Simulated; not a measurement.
The elements of this relaxed trial crystal are hidden behind letters.

```
lattice vectors (Å)
   0.0000    2.5894    2.5894
   2.5894    0.0000    2.5894
   2.5894    2.5894    0.0000
fractional positions
X 0.5000 0.5000 0.5000
Z 0.2500 0.2500 0.2500
```

Theory: DFT PBE, scalar-relativistic, plane waves, PAW. The final run on the 2-atom cell used 420 eV, a Γ-centred 8×8×8 mesh, 0.02 eV smearing and no spin polarisation.

* Space group: F-43m (No. 216)
* Conventional cell: a = 5.179 Å
* Volume per atom: 17.36 Å³
* Density: 4.21 g/cm³
* Energy over the elements: −0.797 eV/atom
* Gap on the 8×8×8 mesh of the 2-atom cell: 2.68 eV

Energies are uncorrected and count from the elements' standard states at the same level.

Q: X is an s-block element of period 2 and Z is a p-block element of period 4. Which elements are they?

A: X = Be, Z = Se, so the formula is BeSe, here in the zinc blende type. Density times volume gives a mean mass of 4.21 × 17.36/1.6605 = 44.0 u per atom, and this set has 44.0 u. Among the elements that the hints allow, noble gases aside, only these give it. Around Be lie 4 Se at 2.24 Å; around Se lie 4 Be at 2.24 Å.

Kohn–Sham gaps at this level usually fall short of measured ones. A later test with randomly moved atoms came back to the same energy, though modes that don't fit the test's cell weren't probed.

Of two of the runs behind this (PBE cell relaxation; inputs of 2 to 8 atoms), the shorter took 3.1 s of wall time and the longer 41 s, on one thread of Intel Xeon Platinum 8259CL (Skylake/Cascade Lake). Launch command: `dft run input.yaml --threads 1 --pin off --max-ram 2560MiB --backend cpu --events-out ev --progress --plain --runs-dir out`. The hosts were shared, and the program was a development build.
